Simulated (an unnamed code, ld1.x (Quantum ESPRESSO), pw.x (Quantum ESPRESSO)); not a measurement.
Au (Z = 79) (bcc): variants of one ultrasoft potential in the solid

gold, ultrasoft, made with ld1.x (Quantum ESPRESSO) 7.5 (PBE, scalar-relativistic). Core [Xe] 4f14, reference 5d10 6s1 6p0. Waves: 6s (bound): rcut 1.50, rcutus 2.05 bohr; 6s channel at 2.85 Ry: rcut 1.50, rcutus 2.05 bohr; 6p (bound, empty): rcut 3.40, rcutus 4.00 bohr; 6p channel at 2.4 Ry: rcut 3.40, rcutus 4.00 bohr; 5d (bound): rcut 1.90, rcutus 2.50 bohr; 5d channel at -0.1 Ry: rcut 1.90, rcutus 2.50 bohr. Local part: all-electron potential smoothed inside 2.15 bohr (lloc = -1). Core correction: a·sin(br)/r model core inside 1.65 bohr. Augmentation charge: PSQ, inside the norm-conserving radii.

Crystal test: bcc Au in pw.x 7.5, no spin, 14³ k-points, Fermi–Dirac smearing 0.01 Ry, cutoffs set for each file from its atomic test. The reference is all-electron LAPW (unnamed code) with the same functional, mesh and smearing; V0 and B0 come from Birch–Murnaghan fits to the pressures at five volumes. Errors are pseudo minus all-electron; Δ is the rms difference of the E(V) curves that follow from these fits, minima aligned, over ±6 % about the mean V0. Mesh and smearing are coarse, so the numbers serve the comparison and aren't converged zero-temperature values; the lattice is a test structure that the element need not adopt.

All-electron: a0 = 3.303 Å (V0 = 18.01 Å³/atom), B0 = 136.2 GPa.

Base: The largest radius (4.00 bohr) exceeds half the bond length (2.70 bohr), so the spheres overlap, which is one possible source of error among others. Atomic configuration tests: test run stopped at test 4 of 7 (negative rho), 1 before it not solved. The logarithmic derivative shows an extra or strongly shifted pseudo pole above the reference energy (s near 0.11 Ry).

A dash in a converged row means that the minimum lies outside the volumes sampled.

```tsv
change	cutoffs (Ry)	pw.x	a0 (Å)	a0 error (%)	B0 error (%)	Δ (meV/atom)	mean pressure error (GPa)
base	40/320	converged	3.310	+0.21	+4.5	3.7	+0.96
local potential all-electron potential smoothed inside 2.82 bohr (lloc = -1)	40/320	converged; bound ghost	–	–	–	–	-42.81
core [Kr] 4d10 4f14, valence charge 19; reference 5s2 5p6 5d10 6s1 6p0; waves now 5s (bound): rcut 1.20, rcutus 1.40 bohr; 6s (bound): rcut 1.20, rcutus 1.40 bohr; 5p (bound): rcut 1.40, rcutus 1.65 bohr; 6p (bound): rcut 1.40, rcutus 1.65 bohr; 5d (bound): rcut 1.90, rcutus 2.15 bohr; 5d channel at -0.1 Ry: rcut 1.90, rcutus 2.15 bohr; local potential all-electron potential smoothed inside 1.10 bohr (lloc = -1); core correction Bessel-smoothed model core, default radius (core density twice the valence density)	70/560	failed (cdiaghg: S matrix not positive definite)	–	–	–	–	–
all radii but the core radius scaled by about 1.09 (s 2.24, p 4.36, d 2.72 bohr, rcut 1.64/3.70/2.08); local potential all-electron potential smoothed inside 2.34 bohr (lloc = -1)	40/320	converged	3.346	+1.30	+9.3	23.0	+6.72
wave 6p channel at 2.4 Ry: rcut 3.40, rcutus 4.00 bohr becomes 6p channel at 1.72 Ry: rcut 3.40, rcutus 4.00 bohr	40/320	converged	3.314	+0.35	+2.7	5.9	+1.55
```

Task: Give the row for: waves 5d (bound): rcut 1.90, rcutus 2.52 bohr; 5d channel at -0.1 Ry: rcut 1.90, rcutus 2.52 bohr.

Result: pw.x: converged; mean pressure error (GPa): +0.88; a0 (Å): 3.309; a0 error (%): +0.19; B0 error (%): +4.2; Δ (meV/atom): 3.4.

Time and hardware: 6 of the runs behind this took 1.8 to 2.3 s of wall time each (median 1.8 s), on one thread of Arm Neoverse V1. The machines were shared with other jobs, which can slow a run.
